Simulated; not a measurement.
How long does this run take?

```yaml
crystal:
  lattice:
    - [6.39265, -2.42685, 0.0]
    - [6.39265, 2.42685, 0.0]
    - [-1.36195, 0.0, 5.35719]
  atoms:
    - { symbol: Ta, position: [0.8941743631, 0.3851098007, 0.762877082] }
    - { symbol: Ta, position: [0.6148901993, 0.1058256369, 0.737122918] }
    - { symbol: Ta, position: [0.1058256369, 0.6148901993, 0.237122918] }
    - { symbol: Ta, position: [0.3851098007, 0.8941743631, 0.262877082] }
    - { symbol: O, position: [0.9059273262, 0.0940726738, 0.75] }
    - { symbol: O, position: [0.0940726738, 0.9059273262, 0.25] }
    - { symbol: O, position: [0.3347374809, 0.4489618207, 0.5313838462] }
    - { symbol: O, position: [0.5510381793, 0.6652625191, -0.0313838462] }
    - { symbol: O, position: [0.6652625191, 0.5510381793, 0.4686161538] }
    - { symbol: O, position: [0.4489618207, 0.3347374809, 1.0313838462] }
    - { symbol: O, position: [0.8675446233, 0.7219522345, 0.871893179] }
    - { symbol: O, position: [0.2780477655, 0.1324553767, 0.628106821] }
    - { symbol: O, position: [0.1324553767, 0.2780477655, 0.128106821] }
    - { symbol: O, position: [0.7219522345, 0.8675446233, 0.371893179] }
kpoints:
  mp_grid: { grid: [5, 5, 4] }
scf:
  occupations: { method: fermi_dirac, width: 0.02 }
hamiltonian:
  xc: r2scan
  pseudopotentials: { kind: paw, frozen_core: stored }
output:
  forces: true
  stress: true
  populations: true
  efg: { quadrupole_moments_barn: { Ta: 3.17, O: -0.02558 } }
  write_density: true
  write_potential: true
  elf: true
  volumetric_format: npy
```

```sh
dft run input.yaml --threads 1 --pin off --max-ram 3072MiB --backend cpu --events-out ev --progress --plain --runs-dir out
```

It runs on 1 thread of AMD EPYC 9R45 (Zen 5) (x86_64; 16 cores open to the job, memory cap 3.0 GiB, no GPU), a shared host with a load of 0.1 a core.

Q: Estimate the wall time and the peak memory.

A: About 18 s of wall time (18 s of CPU time) and 1.1 GiB. The run holds 112 valence electrons in 70 bands, about 4195 plane waves a k-point and 33 irreducible k-points, and took 9 SCF iterations. Times on a shared host vary by tens of per cent.
